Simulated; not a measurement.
input.yaml

```yaml
crystal:
  lattice:
    - [-1.6678541375, 1.6678541375, 1.6678541375]
    - [1.6678541375, -1.6678541375, 1.6678541375]
    - [1.6678541375, 1.6678541375, -1.6678541375]
  atoms:
    - { symbol: Li, position: [0.0, 0.0, 0.0] }
hamiltonian:
  xc: pbesol
  pseudopotentials:
    kind: paw
    paw:
      Li: "pseudopotentials/Li.paw"
basis:
  ecutwfc: 420
  fft_grid_basis: typed
kpoints:
  mp_grid: { grid: [21, 21, 21], shift: [0, 0, 0] }
magnetization:
  spin_polarized: false
scf:
  occupations: { method: fermi_dirac, width: 0.1 }
output:
  stress: true
```

Output

```
Warning: the record states the generating functional pbe (its physics header spells it `PBE`), which answers neither for hamiltonian.xc's functional nor for the pbesol family's — results may be inconsistent (PPs are generated against a specific XC)
Engine: dft, x86_64-unknown-linux-gnu
Pseudopotentials: kind: paw
Pseudopotential: Li, paw, valence charge 3, recommended cutoff 420 eV (normal) 
Functional definition: PBEsol
  exchange = pbesol_x
  correlation = pbesol_c
Crystal: 1 atoms, lattice volume = 18.558 Å³
Basis set: ecut = 420 eV, 369 PW (Γ)
Bands: 6, of which v1, the nominal top of the filled ones, is band 2 counted from 1 (1 counted from 0)
Symmetry: 48 space group operations
Space group: Im-3m (ITA 229), of the structure as read, at distance tolerance 2.6e-5 Å
k-points: 286 of 9261
Non-local potential: Li, projectors of the file, l = 0: 3, l = 1: 2, l = 2: 1
PAW form: soft (Blöchl's): semilocal exchange-correlation on the pseudo side does not see the compensation charge
PAW one-centre angular grid: Li, 110 points (default); XC on 64 Gauss nodes
Initial density: superposition of atomic densities (neutral atoms: chi_scale 0, normalization atom), corrected by the library's trained network
Initial wavefunctions: pseudopotential atomic-orbital guess
Functional: x = pbesol(κ = 0.804, μ = 0.12345679012345678), c = pbesol(β = 0.046)
SCF iter   1: F=—  HF=-202.999188 eV  |F-HF|=—  |Δ(HF+E_count)|=         —  Δρ=1.52e-3  dr2=1.45e-4  ethr=1.77e-3  ⟨swp⟩=4.1  Hψ=13251  notcnv=0
SCF iter   2: F=—  HF=-202.998685 eV  |F-HF|=—  |Δ(HF+E_count)|=   5.03e-4  Δρ=5.80e-4  dr2=2.08e-5  ethr=4.84e-6  ⟨swp⟩=2.1  Hψ=4318  notcnv=0
SCF iter   3: F=—  HF=-202.998598 eV  |F-HF|=—  |Δ(HF+E_count)|=   8.72e-5  Δρ=1.85e-5  dr2=2.31e-8  ethr=6.93e-7  ⟨swp⟩=2.0  Hψ=2140  notcnv=0  defer=2
iter 4 did not close the SCF: its close was put off for the readings that it lacked (scf_convergence_deferred on its scf_iter line)
SCF iter   4: F=-202.998598 eV  HF=-202.998598 eV  |F-HF|=1.00e-9  |Δ(HF+E_count)|=   3.02e-8  Δρ=1.99e-6  dr2=2.49e-10  ethr=7.69e-10  ⟨swp⟩=2.4  Hψ=2110  notcnv=0  defer=2
iter 5 did not close the SCF: its close was put off for the readings that it lacked (scf_convergence_deferred on its scf_iter line)
SCF iter   5: F=-202.998598 eV  HF=-202.998598 eV  |F-HF|=1.42e-12  |Δ(HF+E_count)|=   1.03e-9  Δρ=8.17e-8  dr2=3.73e-13  ethr=8.29e-12  ⟨swp⟩=2.1  Hψ=2160  notcnv=0  defer=2
SCF iter   6: F=-202.998598 eV  HF=-202.998598 eV  |F-HF|=0.00e0  |Δ(HF+E_count)|=  1.48e-12  Δρ=1.79e-9  dr2=1.53e-16  ethr=1.00e-12  ⟨swp⟩=1.0  Hψ=4258  notcnv=0
SCF 1 converged in 6 iterations: F = -202.998598 eV  dr2 = 1.53e-16
SCF converged after 6 iterations
Free energy (F): -202.998598 eV
Harris-Foulkes:  -202.998598 eV  (|F-HF|=0.00e0)
Internal energy: -202.982867 eV  (E = F + TS)
E sigma→0 (E₀):  -202.990732 eV
Entropy (-TS):   -0.015731 eV (-15.731 meV/atom)
Fermi energy:    1.322997 eV
--- Per-component energies (eV) ---
  E_band       = -89.008002
  E_kinetic    = 21.493434
  E_local      = -129.241023  (includes V_loc(G=0)·N_el)
  E_nonlocal   = -33.156629
  E_hartree    = 38.249854
  E_xc         = -10.036954
  E_vxc        = -13.000460  (∫ρ·V_xc dr)
  E_paw        = -19.596979  (= ΣΔE_a)
  E_vpaw       = -11.603050  (= ΣTr[D̂ρ^β])
  E_aug_tail   = 0.000017  (compensation charges beyond the density's cutoff)
  E_ewald      = -70.694588
  E_smearing   = -0.015731  (= −TS)
  E_closure    = 0.000000  (closes the sum)
  Σ components = -202.998598   (vs F -202.998598, Δ=0.00e0)
--- Stress (GPa, compression-positive) ---
        1.387413      -0.000000       0.000000
       -0.000000       1.387413      -0.000000
        0.000000       0.000000       1.387413
  P = ⅓ Tr σ = 1.3874 GPa (13.874 kbar)
```

The PBEsol equation of state behind this took 2.8 s (wall time) on one thread (processor not recorded). The program was a development build.
